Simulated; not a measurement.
Theory: DFT PBE, scalar-relativistic, plane waves, PAW. Each cell gets a short relaxation within its symmetry: 420 eV, a coarse mesh through Γ, smearing of 0.2 eV, at most 16 steps to 0.08 eV/Å and 0.8 GPa. No spin polarisation. Energies are free energies per atom, good to about 0.1 eV/atom between metallic cells, end volumes are rough, and groups of ends are read at 0.1 Å.

Two unrelaxed guesses for ZnCd2Te3:

A.

```yaml
crystal:
  lattice:
    - [-2.24500, 6.73500, 3.17500]
    - [2.24500, -6.73500, 3.17500]
    - [2.24500, 6.73500, -3.17500]
  atoms:
    - { symbol: Zn, position: [0.00000, 0.00000, 0.00000] }
    - { symbol: Cd, position: [0.33333, 0.00000, 0.33333] }
    - { symbol: Cd, position: [0.66667, 0.00000, 0.66667] }
    - { symbol: Te, position: [0.75000, 0.25000, 0.50000] }
    - { symbol: Te, position: [0.41667, 0.25000, 0.16667] }
    - { symbol: Te, position: [0.08333, 0.25000, 0.83333] }
```

B.

```yaml
crystal:
  lattice:
    - [4.74397, 0.00000, 0.00000]
    - [-2.37199, 4.10840, 0.00000]
    - [0.00000, 0.00000, 10.39838]
  atoms:
    - { symbol: Zn, position: [0.00000, 0.00000, 0.00000] }
    - { symbol: Cd, position: [0.33333, 0.66667, 0.00000] }
    - { symbol: Cd, position: [0.66667, 0.33333, 0.00000] }
    - { symbol: Te, position: [0.00000, 0.00000, 0.78116] }
    - { symbol: Te, position: [0.00000, 0.00000, 0.21884] }
    - { symbol: Te, position: [0.00000, 0.00000, 0.50000] }
```

**Question.** Does the order of the two change on relaxation?

**Answer.** As given, A is lower by 0.91 eV/atom. Relaxed, A is lower by 0.71 eV/atom, so the order holds. A goes from Imm2 at 32.0 Å³/atom to Imm2 at 34.0 Å³/atom and gains 0.05 eV/atom. B goes from P6/mmm at 33.8 Å³/atom to P6/mmm at 38.8 Å³/atom and gains 0.25 eV/atom. The closest pair in A goes from Cd–Te and Zn–Te at 2.75 Å to Zn–Te at 2.68 Å. The closest pair in B goes from Zn–Te at 2.28 Å to Zn–Te at 2.65 Å. At the end: counting Te atoms around Cd and Zn (those within 1.25 times the shortest such distance or 1.15 times the sum of covalent radii, 1.27 where that leaves under three; the shortest distance is added where it exceeds 1.18 times the sum of covalent radii), A has Zn 4, Cd 4 and B has Zn 2, Cd 6 from 3.9 Å. B holds Te–Te units of three or more atoms (shortest 2.78 Å); in A the shortest Te–Te distance is 4.37 Å.

These runs have no spin–orbit coupling, which can matter for Te.

Time and hardware: of two of the runs behind this (PBE cell relaxation; inputs of 6 atoms), the shorter needed 36 s of wall time and the longer 78 s, on one thread of Arm Neoverse V2. Launch command: `dft run input.yaml --threads 1 --pin off --max-ram 2560MiB --backend cpu --events-out ev --progress --plain --runs-dir out`. The hosts were shared with other jobs. The program was a development build.
